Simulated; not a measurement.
# GdTe in the rocksalt structure

Level of theory: DFT, PBE+U (U_eff = 6 eV on Gd 4f), scalar-relativistic, collinear spin; plane waves to 420 eV with PAW datasets, 8×8×8 k-mesh, Gaussian smearing of 0.05 eV. The datasets are the program's generated set soft_2.

```xyz
2
Lattice="0.0000 3.1173 3.1173 3.1173 0.0000 3.1173 3.1173 3.1173 0.0000" Properties=species:S:1:pos:R:3 pbc="T T T"
Gd    3.1173    3.1173    3.1173
Te    0.0000    0.0000    0.0000
```

The cell was built from a prototype; rock salt is the usual structure of such lanthanide and actinide compounds.

The geometry is fixed. Moments are started on Gd in several ways. q is the propagation vector of an order in a doubled cell, in units of this cell's reciprocal vectors; doubled cells take an equivalent mesh or are counted from a ferromagnetic run in the same cell, unless said otherwise. Energies count from the first row, the state in which the cell was relaxed.

The starts:
- ferromagnetic
- no spin polarisation
- antiparallel, q = (0, 0, 1/2)
- antiparallel, q = (0, 1/2, 1/2)

(1) Which start ends lowest?

Answer:

(1) Lowest: antiparallel, q = (0, 0, 1/2).

```tsv
start	largest typed moment (μB)	ΔE (meV/atom)	gap on the mesh (eV)	P (GPa)	final spin moments (μB)
ferromagnetic	7.86*	0.0	metal	0.0	Gd 7.15
no spin polarisation	0.00	5269.9	metal	1.3	none
antiparallel, q = (0, 0, 1/2)	7.00*	-9.8	metal	0.1	Gd 7.22, -7.22
antiparallel, q = (0, 1/2, 1/2)	7.00*	4.7	metal	0.0	Gd 7.14, -7.14
```

A star marks runs that didn't start from the typed moments alone: they went on from the state of an earlier run.

The program warned that a state may lie lower still than the lowest row, perhaps of another order.

The row without spin polarisation prices the pairing of the open shell's electrons, in one of several fillings that the shell can take under U, not a magnetic ordering energy.

Only orders that fit these small cells were tried, so the real crystal's order may be another.

Spin–orbit coupling is left out. Site moments are of spin, integrated over atomic spheres.

Timing: 6 of the runs behind this (inputs of 2 to 4 atoms) took 5.7 to 96 s of wall time each (median 13 s), on 2 threads of Arm Neoverse V1. Launch command: `dft run input.yaml --threads 2 --pin off --max-ram 2662MiB --backend cpu --events-out ev --progress --plain --runs-dir out`. The hosts were shared with other jobs. The program was a development build.
